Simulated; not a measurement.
## Eigenvalues along a path: InTe

```
In Te
1.0
     0.00000    3.14369    3.14369
     3.14369    0.00000    3.14369
     3.14369    3.14369    0.00000
In Te
1 1
Direct
  0.00000 0.00000 0.00000
  0.50000 0.50000 0.50000
```

The cell comes from a relaxation on PAW files under the same functional, begun from a database entry that needn't be the ground state.

All numbers are PBE results (scalar-relativistic) from the program, with a Γ-centred 12×12×12 k mesh, Fermi–Dirac smearing of 0.05 eV, no spin polarisation. Methods: LAPW: all electrons, basis error target 0.5 meV/atom.

Spin–orbit coupling is left out, which matters for the heavy atoms.

Path points, in fractions of the reciprocal vectors: Γ (0.000, 0.000, 0.000), X (0.500, 0.000, 0.500), U (0.625, 0.250, 0.625), K (0.375, 0.375, 0.750), L (0.500, 0.500, 0.500), W (0.500, 0.250, 0.750). The distance column jumps between branches of the path. Levels in eV from the Fermi level; bands 14 to 25, counted from the lowest band of the run. The gap is zero, the pressure 0.00 GPa.

```
# k(1/Å) point b14 b15 b16 b17 b18 b19 b20 b21 b22 b23 b24 b25
0.000 Γ -14.55 -14.55 -14.54 -14.54 -14.54 -12.15 -2.38 -1.45 -1.45 -1.45 5.25 5.25
0.143 - -14.56 -14.55 -14.54 -14.53 -14.53 -12.10 -2.99 -1.54 -1.54 -0.72 4.29 5.09
0.286 - -14.57 -14.55 -14.54 -14.53 -14.53 -11.94 -3.73 -1.79 -1.79 0.24 2.93 4.68
0.428 - -14.59 -14.55 -14.54 -14.52 -14.52 -11.69 -4.31 -2.12 -2.12 0.01 2.96 4.10
0.571 - -14.63 -14.54 -14.54 -14.52 -14.52 -11.37 -4.71 -2.44 -2.44 -1.24 3.64 4.28
0.714 - -14.66 -14.55 -14.54 -14.51 -14.51 -11.02 -4.90 -2.71 -2.71 -2.47 3.30 5.80
0.857 - -14.69 -14.55 -14.54 -14.50 -14.50 -10.74 -4.88 -3.43 -2.89 -2.89 3.10 6.49
0.999 X -14.70 -14.55 -14.54 -14.50 -14.50 -10.63 -4.78 -3.86 -2.95 -2.95 3.03 6.66
1.050 - -14.70 -14.55 -14.54 -14.50 -14.50 -10.63 -4.77 -3.96 -2.94 -2.85 3.07 6.59
1.100 - -14.69 -14.55 -14.54 -14.50 -14.50 -10.63 -4.75 -4.18 -2.91 -2.63 3.16 6.39
1.151 - -14.69 -14.55 -14.54 -14.50 -14.50 -10.64 -4.71 -4.44 -2.86 -2.37 3.31 6.11
1.201 - -14.68 -14.55 -14.54 -14.51 -14.50 -10.64 -4.70 -4.65 -2.79 -2.10 3.51 5.78
1.252 - -14.68 -14.55 -14.54 -14.51 -14.50 -10.65 -4.94 -4.57 -2.70 -1.83 3.73 5.41
1.302 - -14.67 -14.55 -14.54 -14.51 -14.51 -10.66 -5.17 -4.48 -2.59 -1.56 3.95 5.04
1.353 U -14.66 -14.55 -14.54 -14.51 -14.51 -10.68 -5.37 -4.38 -2.46 -1.29 4.09 4.67
1.965 K -14.66 -14.55 -14.54 -14.51 -14.51 -10.68 -5.37 -4.38 -2.46 -1.29 4.09 4.67
2.116 - -14.63 -14.56 -14.53 -14.52 -14.51 -10.81 -5.77 -3.97 -2.01 -0.52 3.65 3.69
2.267 - -14.60 -14.57 -14.53 -14.52 -14.52 -11.05 -5.80 -3.47 -1.52 0.28 2.87 2.88
2.419 - -14.58 -14.57 -14.53 -14.52 -14.52 -11.35 -5.48 -2.91 -1.15 1.07 2.15 2.53
2.570 - -14.57 -14.57 -14.53 -14.53 -14.52 -11.67 -4.86 -2.35 -1.08 0.97 2.43 2.82
2.722 - -14.56 -14.56 -14.54 -14.53 -14.53 -11.92 -4.03 -1.87 -1.23 0.15 3.48 3.62
2.873 - -14.56 -14.55 -14.54 -14.53 -14.53 -12.09 -3.08 -1.56 -1.39 -0.77 4.57 4.63
3.025 Γ -14.55 -14.55 -14.54 -14.54 -14.54 -12.15 -2.38 -1.45 -1.45 -1.45 5.25 5.25
3.148 - -14.55 -14.55 -14.54 -14.53 -14.53 -12.11 -2.92 -1.45 -1.45 -0.97 4.81 4.90
3.272 - -14.56 -14.56 -14.54 -14.53 -14.53 -12.00 -3.75 -1.43 -1.43 -0.29 4.12 4.25
3.395 - -14.56 -14.56 -14.54 -14.53 -14.53 -11.82 -4.58 -1.40 -1.40 0.29 3.46 3.57
3.519 - -14.57 -14.57 -14.54 -14.52 -14.52 -11.61 -5.34 -1.35 -1.35 0.70 2.89 2.98
3.643 - -14.57 -14.57 -14.54 -14.52 -14.52 -11.38 -5.97 -1.30 -1.30 0.98 2.42 2.52
3.766 - -14.58 -14.58 -14.54 -14.51 -14.51 -11.20 -6.39 -1.25 -1.25 1.17 2.09 2.22
3.890 L -14.58 -14.58 -14.54 -14.51 -14.51 -11.13 -6.54 -1.23 -1.23 1.26 1.95 2.12
3.991 - -14.58 -14.58 -14.54 -14.51 -14.51 -11.11 -6.51 -1.51 -1.32 1.25 1.48 2.27
4.092 - -14.59 -14.57 -14.53 -14.52 -14.51 -11.05 -6.40 -2.08 -1.61 0.70 1.79 2.84
4.193 - -14.61 -14.57 -14.53 -14.52 -14.51 -10.95 -6.22 -2.70 -2.09 0.41 2.01 3.71
4.294 - -14.63 -14.57 -14.53 -14.52 -14.51 -10.84 -5.97 -3.24 -2.68 0.30 2.22 4.61
4.395 - -14.64 -14.56 -14.53 -14.53 -14.51 -10.74 -5.66 -3.66 -3.28 0.28 2.42 5.24
4.496 - -14.65 -14.56 -14.53 -14.53 -14.50 -10.67 -5.35 -3.93 -3.78 0.29 2.57 5.39
4.597 W -14.66 -14.56 -14.53 -14.53 -14.50 -10.64 -5.17 -4.02 -4.02 0.30 2.64 5.37
4.668 - -14.66 -14.56 -14.53 -14.52 -14.50 -10.64 -5.14 -4.21 -3.82 0.06 2.91 4.86
4.739 - -14.67 -14.55 -14.54 -14.52 -14.50 -10.64 -5.03 -4.38 -3.61 -0.48 3.54 4.38
4.811 - -14.67 -14.55 -14.54 -14.51 -14.50 -10.64 -4.86 -4.52 -3.41 -1.09 3.94 4.30
4.882 - -14.68 -14.55 -14.54 -14.51 -14.50 -10.64 -4.63 -4.63 -3.23 -1.69 3.56 5.09
4.954 - -14.69 -14.55 -14.54 -14.50 -14.50 -10.63 -4.71 -4.34 -3.08 -2.25 3.28 5.84
5.025 - -14.69 -14.55 -14.54 -14.50 -14.50 -10.63 -4.77 -4.04 -2.98 -2.72 3.10 6.42
5.096 X -14.70 -14.55 -14.54 -14.50 -14.50 -10.63 -4.78 -3.86 -2.95 -2.95 3.03 6.66
```

Time and hardware: the run behind this (2 atoms in its input) took 31 s on one thread of Arm Neoverse V2, with a peak memory of 0.45 GiB. The command was `dft run input.yaml --threads 1 --pin off --max-ram 2048MiB --backend cpu --events-out ev --progress --plain --runs-dir out`. The host was shared, so the time is rough. The program was a development build.
